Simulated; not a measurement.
Method: DFT PBE, scalar-relativistic, plane waves, PAW. All cells share a 420 eV cutoff and Γ-centred k meshes spaced about 0.3 Å⁻¹ or finer (0.25 for metals, 2π included). No spin polarisation.

This relaxed Rb3Li2LaSi2 cell comes from a structure search over trial cells.

```
CELL_PARAMETERS angstrom
6.49717 -2.82581 0.05978
6.49717 2.82581 0.05978
-2.64151 0.00000 10.41727
ATOMIC_POSITIONS crystal
Rb 0.00000 0.00000 0.00000
Rb 0.32606 0.32606 0.21012
Rb 0.67394 0.67394 0.78988
Li 0.00000 0.50000 0.50000
Li 0.50000 0.00000 0.50000
La 0.00000 0.00000 0.50000
Si 0.57776 0.57776 0.45748
Si 0.42224 0.42224 0.54252
```

Wave vectors count in units of this cell's reciprocal vectors.

Q: Is it a true minimum?

A: No. The phonons at Γ go imaginary, to 28i cm⁻¹ at q = (0.00, 0.00, 0.00). (Phonon run: 6×6×4 k mesh, Gaussian smearing of 0.10 eV.) With atoms moved at random and symmetry off, it falls by 192 meV/atom into P1 (No. 1). Conventional cell: a = 4.489 Å, b = 5.136 Å, c = 16.941 Å, α = 87.4°, β = 85.5°, γ = 67.1°. Around Rb on its first site lie 2 Rb at 4.49 Å and 10 Rb at 4.91–5.39 Å; Li on its first site is surrounded by 3 Si at 2.58–2.64 Å, 2 Li at 2.59–2.63 Å, 1 Si at 3.06 Å, 1 La at 3.12 Å, 1 Si at 3.36 Å, 1 La at 3.46 Å, 1 La at 3.69 Å and 1 Rb at 3.72 Å; around La lie 3 Si at 2.89–3.03 Å, 2 Li at 3.12–3.13 Å, 1 Si at 3.22 Å, 1 Si at 3.43 Å, 1 Li at 3.46 Å, 1 Li at 3.69 Å, 2 Rb at 4.35–4.36 Å, 2 La at 4.49 Å and 1 Rb at 4.66 Å; around Si on its first site lie 1 Si at 2.38 Å, 1 Li at 2.62 Å, 4 Li at 2.82–3.06 Å, 1 La at 3.22 Å, 1 Li at 3.36 Å, 1 La at 3.43 Å and 2 Rb at 3.67–3.76 Å; 4 more sites not described.

```cif
data_structure
_symmetry_space_group_name_H-M 'P1'
_symmetry_Int_Tables_number 1
_cell_length_a 4.4889
_cell_length_b 5.1360
_cell_length_c 16.9413
_cell_angle_alpha 87.422
_cell_angle_beta 85.506
_cell_angle_gamma 67.149
_cell_volume 358.78
loop_
_atom_site_label
_atom_site_type_symbol
_atom_site_symmetry_multiplicity
_atom_site_Wyckoff_symbol
_atom_site_fract_x
_atom_site_fract_y
_atom_site_fract_z
_atom_site_occupancy
Rb1 Rb 1 a 0.12695 0.18532 0.98054 1
Rb2 Rb 1 a 0.80815 0.75326 0.73291 1
Rb3 Rb 1 a 0.46533 0.62832 0.22419 1
Li1 Li 1 a 0.01811 0.48983 0.52653 1
Li2 Li 1 a 0.57163 0.31616 0.58956 1
La1 La 1 a 0.79041 0.04087 0.42249 1
Si1 Si 1 a 0.25378 0.95109 0.56559 1
Si2 Si 1 a 0.46564 0.63514 0.45819 1
```

Phonons of metals hang on the k mesh and the smearing.

Wall-clock times, where recorded: PBE cell relaxation (2 runs, 8 atoms), 6.7 to 7.2 min each on one thread; PBE phonon run, 11 min on 3 threads. They ran on Intel Xeon at 2.7 GHz. Launch command of the longest: `dft run input.yaml --threads 3 --pin off --max-ram 7680MiB --backend cpu --events-out ev --progress --plain --runs-dir out`. Each time covers all that its run computed. The hosts were shared with other jobs. The program was a development build.
